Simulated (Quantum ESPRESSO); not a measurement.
ZnO:

```
Zn O
1.0
     1.43323   -3.52708    0.00000
     1.43323    3.52708    0.00000
     0.00000    0.00000    2.83849
Zn O
1 1
Direct
  0.00982 0.01891 0.99407
  0.49656 0.49905 0.50747
```

The cell was built by a generator and needn't be a form met in nature.

The cell isn't the ideal one: atoms moved at random, drawn with an rms of 0.05 Å.

Below is the output of Quantum ESPRESSO 7.5 for this cell. Logs are shortened: lines on timing, memory, paths and dates and some standing lists are left out, and cuts for length are marked.

```text
This program is part of the open-source Quantum ESPRESSO suite
     for quantum simulation of materials; please cite
         "P. Giannozzi et al., J. Phys.:Condens. Matter 21 395502 (2009);
         "P. Giannozzi et al., J. Phys.:Condens. Matter 29 465901 (2017);
         "P. Giannozzi et al., J. Chem. Phys. 152 154105 (2020);
     in publications or presentations arising from this work. More details at

     file O.pbe-n-kjpaw_psl.0.1.UPF: wavefunction(s)  2P renormalized

     G-vector sticks info
     --------------------
     sticks:   dense  smooth     PW     G-vecs:    dense   smooth      PW
     Sum        1263     623    213                30089    10663    2167

     Using Slab Decomposition

     bravais-lattice index     =            0
     lattice parameter (alat)  =       7.1945  a.u.
     unit-cell volume          =     193.6623 (a.u.)^3
     number of atoms/cell      =            2
     number of atomic types    =            2
     number of electrons       =        26.00
     number of Kohn-Sham states=           20
     kinetic-energy cutoff     =      55.0000  Ry
     charge density cutoff     =     440.0000  Ry
     scf convergence threshold =      4.0E-10
     mixing beta               =       0.5000
     number of iterations used =            8  plain     mixing
     Exchange-correlation= SLA  PW   PBX  PBC
                           (   1   4   3   4   0   0   0)

     celldm(1)=   7.194483  celldm(2)=   0.000000  celldm(3)=   0.000000
     celldm(4)=   0.000000  celldm(5)=   0.000000  celldm(6)=   0.000000

     crystal axes: (cart. coord. in units of alat)
               a(1) = (   0.376457  -0.926434   0.000000 )
               a(2) = (   0.376457   0.926434   0.000000 )
               a(3) = (   0.000000   0.000000   0.745567 )

     reciprocal axes: (cart. coord. in units 2 pi/alat)
               b(1) = (  1.328174 -0.539704  0.000000 )
               b(2) = (  1.328174  0.539704 -0.000000 )
               b(3) = ( -0.000000  0.000000  1.341261 )

     PseudoPot. # 1 for Zn read from file:
     Zn_pbe_v1.uspp.F.UPF
     Pseudo is Ultrasoft, Zval = 20.0
     Generated by new atomic code, or converted to UPF format
     Using radial grid of  943 points,  6 beta functions with:
                l(1) =   0
                l(2) =   0
                l(3) =   1
                l(4) =   1
                l(5) =   2
                l(6) =   2
     Q(r) pseudized with  8 coefficients,  rinner =    1.100   1.100   1.100
                                                       1.100   1.100

     PseudoPot. # 2 for O  read from file:
     O.pbe-n-kjpaw_psl.0.1.UPF
     Pseudo is Projector augmented-wave + core cor, Zval =  6.0
     Generated using "atomic" code by A. Dal Corso  v.5.0.99 svn rev. 10869
     Shape of augmentation charge: BESSEL
     Using radial grid of 1095 points,  4 beta functions with:
                l(1) =   0
                l(2) =   0
                l(3) =   1
                l(4) =   1
     Q(r) pseudized with 0 coefficients

     atomic species   valence    mass     pseudopotential
     Zn               20.00    65.38000     Zn( 1.00)
     O                 6.00    15.99900     O ( 1.00)

     No symmetry found

   Cartesian axes

     site n.     atom                  positions (alat units)
         1        Zn     tau(   1) = (   0.0108175   0.0084222  -0.0044197  )
         2        O      tau(   2) = (   0.3748057   0.0023087   0.3783536  )

     number of k points=   452  Fermi-Dirac smearing, width (Ry)=  0.0037

     Number of k-points >= 100: set verbosity='high' to print them.

     Dense  grid:    30089 G-vectors     FFT dimensions: (  50,  50,  36)

     Smooth grid:    10663 G-vectors     FFT dimensions: (  36,  36,  25)

     Initial potential from superposition of free atoms

     starting charge      25.9999, renormalised to      26.0000
     Starting wfcs are   17 randomized atomic wfcs +    3 random wfcs

     Self-consistent Calculation

     iteration #  1     ecut=    55.00 Ry     beta= 0.50
     Davidson diagonalization with overlap
     ethr =  1.00E-02,  avg # of iterations =  5.0

     total energy              =    -503.03676848 Ry
     estimated scf accuracy    <       0.51504217 Ry

     iteration #  2     ecut=    55.00 Ry     beta= 0.50
     Davidson diagonalization with overlap
     ethr =  1.98E-03,  avg # of iterations =  2.0

     total energy              =    -503.18073987 Ry
     estimated scf accuracy    <       0.26386738 Ry

     iteration #  3     ecut=    55.00 Ry     beta= 0.50
     Davidson diagonalization with overlap
     ethr =  1.01E-03,  avg # of iterations =  2.0
[... 36 lines left out ...]
     total energy              =    -503.23110007 Ry
     estimated scf accuracy    <       0.00000002 Ry

     iteration #  9     ecut=    55.00 Ry     beta= 0.50
     Davidson diagonalization with overlap
     ethr =  8.79E-11,  avg # of iterations =  2.0

     total energy              =    -503.23110008 Ry
     estimated scf accuracy    <          4.4E-10 Ry

     iteration # 10     ecut=    55.00 Ry     beta= 0.50
     Davidson diagonalization with overlap
     ethr =  1.70E-12,  avg # of iterations =  2.0

     End of self-consistent calculation

     Number of k-points >= 100: set verbosity='high' to print the bands.

     the Fermi energy is     7.3449 ev

!    total energy              =    -503.23110008 Ry
     estimated scf accuracy    <          1.2E-10 Ry
     smearing contrib. (-TS)   =      -0.00006119 Ry
     internal energy E=F+TS    =    -503.23103889 Ry

     The total energy is F=E-TS. E is the sum of the following terms:
     one-electron contribution =    -455.12735962 Ry
     hartree contribution      =     236.06894605 Ry
     xc contribution           =     -49.69633099 Ry
     ewald contribution        =    -224.95743417 Ry
     one-center paw contrib.   =      -9.51886016 Ry

     convergence has been achieved in  10 iterations

     Forces acting on atoms (cartesian axes, Ry/au):

     atom    1 type  1   force =    -0.01484500   -0.00129727    0.01150138
     atom    2 type  2   force =     0.01484500    0.00129727   -0.01150138

     Total force =     0.026621     Total SCF correction =     0.000023

     Computing stress (Cartesian axis) and pressure

          total   stress  (Ry/bohr**3)                   (kbar)     P=        5.49
   0.00005972  -0.00000315  -0.00004396            8.79       -0.46       -6.47
  -0.00000315  -0.00001331   0.00000282           -0.46       -1.96        0.41
  -0.00004396   0.00000282   0.00006553           -6.47        0.41        9.64

=------------------------------------------------------------------------------=
   JOB DONE.
=------------------------------------------------------------------------------=
```

Problem. Write the input and the command behind it.

Solution. Single point with PBE, no spin polarisation. The files as run (others can give the same):

pw.in
```
&CONTROL
  calculation = 'scf'
  prefix = 'pwscf'
  outdir = './tmp'
  pseudo_dir = './pseudo'
  tprnfor = .true.
  tstress = .true.
  disk_io = 'nowf'
/
&SYSTEM
  ibrav = 0
  nat = 2
  ntyp = 2
  ecutwfc = 55
  ecutrho = 440
  nbnd = 20
  occupations = 'smearing'
  smearing = 'fd'
  degauss = 0.00367493
/
&ELECTRONS
  conv_thr = 4d-10
  electron_maxstep = 120
  mixing_beta = 0.5
/
ATOMIC_SPECIES
Zn    65.3800 Zn_pbe_v1.uspp.F.UPF
O     15.9990 O.pbe-n-kjpaw_psl.0.1.UPF
CELL_PARAMETERS angstrom
   1.4332300000   -3.5270800000    0.0000000000
   1.4332300000    3.5270800000    0.0000000000
   0.0000000000    0.0000000000    2.8384900000
ATOMIC_POSITIONS crystal
Zn     0.0098220000    0.0189130000   -0.0059280000
O      0.4965610000    0.4990530000    0.5074710000
K_POINTS automatic
10 10 9 0 0 0
```

Potentials or basis: SSSP 1.3 efficiency PBE.
Run with:
```bash
$ OMP_NUM_THREADS=1 pw.x -in pw.in > pw.out
```

Cost: the PBE single point behind this (2 atoms in its input) took 3.2 min of wall time on one thread of Arm Neoverse V1. The host was shared with other jobs.
